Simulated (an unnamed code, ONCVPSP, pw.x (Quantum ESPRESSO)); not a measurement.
P: does the ONCV potential hold in the solid?

phosphorus, optimised norm-conserving Vanderbilt (ONCV), made with ONCVPSP 4.0.1 (PBE, scalar-relativistic). Core [Ne], reference 3s2 3p3. Waves: 3s: rc 1.70 bohr, ncon 4, nbas 8, qcut 3.2 1/bohr, 2 projectors, debl 1.6 Ha; 3p: rc 1.60 bohr, ncon 4, nbas 8, qcut 5.1 1/bohr, 1 projector. Local part: polynomial inside 1.50 bohr (lpopt 5, dvloc0 1 Ha). Core correction: none.

Atomic tests: cutoffs needed: 44 Ha and 59 Ha (the cutoffs (Ha) at which the residual kinetic energy of the hardest occupied pseudo-wave falls to 1 and 0.1 mHa per electron); ghost test: no bound ghost flagged; GHOST(+) flagged for s at 178.4 eV; largest excitation error: +59 meV (all-electron minus pseudo) for 3s2 3p0, out of 4 test configurations.

Crystal test: sc P in pw.x 7.5, no spin, 13³ k-points, Fermi–Dirac smearing 0.01 Ry, cutoffs 140/560 Ry. The reference is all-electron LAPW (unnamed code) with the same functional, mesh and smearing; V0 and B0 come from Birch–Murnaghan fits to the pressures at five volumes. Errors are pseudo minus all-electron; Δ is the rms difference of the E(V) curves that follow from these fits, minima aligned, over ±6 % about the mean V0. Mesh and smearing are coarse, so the numbers serve the comparison and aren't converged zero-temperature values; the lattice is a test structure that the element need not adopt.

All-electron: a0 = 2.447 Å (V0 = 14.66 Å³/atom), B0 = 113.3 GPa.

Q: How far does the potential miss the all-electron equation of state?

A: mean pressure error (GPa): +8.78. The pressure does not cross zero within the volumes sampled, so no fit is given. This is a poor potential for the solid.

```
V (Å³/atom)  P all-electron (GPa)  P pseudo (GPa)
     13.890                  7.01           17.19
     14.255                  3.42           12.74
     14.621                  0.27            8.92
     14.987                 -2.41            5.70
     15.352                 -4.62            3.01
```

Q: At the middle volume, how do free energy and pressure move when the wave cutoff is lowered (ecutrho kept at four times it)?

A:

```json
{"cutoff (Ry)": "63", "shift of F (meV/atom)": "+62.4", "shift of P (GPa)": "-0.86"}
{"cutoff (Ry)": "84", "shift of F (meV/atom)": "+52.7", "shift of P (GPa)": "-0.54"}
{"cutoff (Ry)": "112", "shift of F (meV/atom)": "+10.0", "shift of P (GPa)": "-0.91"}
```

The run at the middle volume (84 k-points, 6 iterations) took about 9.4 s on one core of a shared host (AMD EPYC 9R45 96-Core Processor, 96 threads, 376 GiB, load 66).
